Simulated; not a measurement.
All numbers below come from DFT PBE, scalar-relativistic, plane waves, PAW. Settings: cutoff 420 eV, Γ-centred meshes spaced at most about 0.3 Å⁻¹, and about 0.25 Å⁻¹ or finer for metals (2π included), Gaussian smearing. No spin polarisation in the final relaxations.

These are static total energies at zero pressure.

Two forms of CdSn2O3 were relaxed alike.

A.

```yaml
crystal:
  lattice:
    - [5.82718, 0.00000, 0.00000]
    - [-2.91359, 5.04649, 0.00000]
    - [0.00000, 0.00000, 7.60448]
  atoms:
    - { symbol: Cd, position: [0.00000, 0.00000, 0.84469] }
    - { symbol: Cd, position: [0.00000, 0.00000, 0.42791] }
    - { symbol: Sn, position: [0.33333, 0.66667, 0.14260] }
    - { symbol: Sn, position: [0.33333, 0.66667, 0.73416] }
    - { symbol: Sn, position: [0.66667, 0.33333, 0.40147] }
    - { symbol: Sn, position: [0.66667, 0.33333, 0.80928] }
    - { symbol: O, position: [0.02671, 0.51336, 0.94286] }
    - { symbol: O, position: [0.97289, 0.48645, 0.60395] }
    - { symbol: O, position: [0.48664, 0.51336, 0.94286] }
    - { symbol: O, position: [0.51355, 0.48645, 0.60395] }
    - { symbol: O, position: [0.48664, 0.97329, 0.94286] }
    - { symbol: O, position: [0.51355, 0.02711, 0.60395] }
```

B.

```yaml
crystal:
  lattice:
    - [6.09946, 0.00000, 0.00000]
    - [-3.04973, 5.28229, 0.00000]
    - [0.00000, 0.00000, 3.06205]
  atoms:
    - { symbol: Cd, position: [0.00000, 0.00000, 0.50000] }
    - { symbol: Sn, position: [0.66667, 0.33333, 0.50000] }
    - { symbol: Sn, position: [0.33333, 0.66667, 0.50000] }
    - { symbol: O, position: [0.50000, 0.00000, 0.00000] }
    - { symbol: O, position: [0.00000, 0.50000, 0.00000] }
    - { symbol: O, position: [0.50000, 0.50000, 0.00000] }
```

Task: Which form is favoured at zero pressure, and by what margin per atom?

Result: A is lower, by 220 meV/atom. A has space group P3m1 (No. 156), 18.6 Å³/atom and a gap of 0.70 eV on its mesh; B has space group P6/mmm (No. 191), 16.4 Å³/atom and no gap. Counting O atoms around Cd and Sn (those within 1.25 times the shortest such distance or 1.15 times the sum of covalent radii; the shortest distance is added where it exceeds 1.18 times the sum of covalent radii; a slash parts the counts of unlike sites), A has Cd 6 from 3.2 Å/6+6 from 3.0 Å, Sn 3/6 and B has Cd 12 from 3.4 Å, Sn 6. In A, Cd on its first site has 6 O at 3.01 Å, 1 Cd at 3.17 Å, 6 Sn at 3.38–3.47 Å and 6 O at 3.44 Å; Sn on its first site has 3 O at 2.17 Å; around O on its first site lie 3 Sn at 2.08–2.22 Å, 3 O at 2.59–2.68 Å and 2 Cd at 3.01 Å; 5 more sites not described. In B, Cd is surrounded by 2 Cd at 3.06 Å and 12 O at 3.41 Å; Sn has 6 O at 2.33 Å; around O lie 4 Sn at 2.33 Å, 6 O at 3.05–3.06 Å and 4 Cd at 3.41 Å. Both come from invented guesses.

Weakly bound directions are ill-defined at this level, which has no dispersion term (P3m1), and this can change margins and order among such cells. Kohn–Sham gaps at this level usually fall short of measured ones. Cells relaxed within their symmetry can be saddle points.

Cost: of two of the runs behind this (PBE cell relaxation; inputs of 6 to 12 atoms), the shorter needed 78 s of wall time and the longer 2.5 min, on one thread of Intel Xeon 6975P-C (Granite Rapids). Launch command: `dft run input.yaml --threads 1 --pin off --max-ram 2560MiB --backend cpu --events-out ev --progress --plain --runs-dir out`. The hosts were shared, and the program was a development build.
